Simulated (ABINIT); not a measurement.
## MoAs2: single point with PBE

The system is MoAs2.

```
Mo As
1.0
     0.00000    3.06723    3.06723
     3.06723    0.00000    3.06723
     3.06723    3.06723    0.00000
Mo As
1 2
Direct
  0.00000 0.00000 0.00000
  0.25000 0.25000 0.25000
  0.75000 0.75000 0.75000
```

The cell was built by a generator and needn't be a form met in nature.

```yaml
Program: ABINIT 10.8.3 (patched build)
Task: single point
Functional: PBE
Potentials_or_basis: JTH PAW PBE v2.0
Cutoff: 408 eV
k_mesh: 8 × 8 × 8
Occupations: fermi-dirac, width 0.05 eV
Spin: no spin polarisation
```

```json
{
 "Pressure": "0.0 GPa",
 "Band gap on the k mesh": "none (metal or under the smearing width)",
 "Valence electrons inside the program's atomic spheres": "Mo 11.28; As 12.63"
}
```

Levels at points of the mesh, in eV from the Fermi level:
```tsv
k point	band 18	band 19	band 20	band 21	band 22	band 23	band 24	band 25	band 26	band 27
(0.00, 0.00, 0.00)	-4.71	-4.71	-0.71	-0.71	1.74	1.74	1.74	4.73	4.73	4.89
(0.50, 0.00, 0.00)	-3.88	-2.39	-1.35	-1.35	-1.23	-0.34	-0.34	2.27	4.64	4.64
(0.50, 0.50, 0.00)	-3.78	-3.78	-1.46	-1.46	-0.50	0.03	2.11	4.03	5.37	5.48
```

It took 33 s on 1 thread of Arm Neoverse V2, with other jobs on the host, peak memory 0.13 GiB.
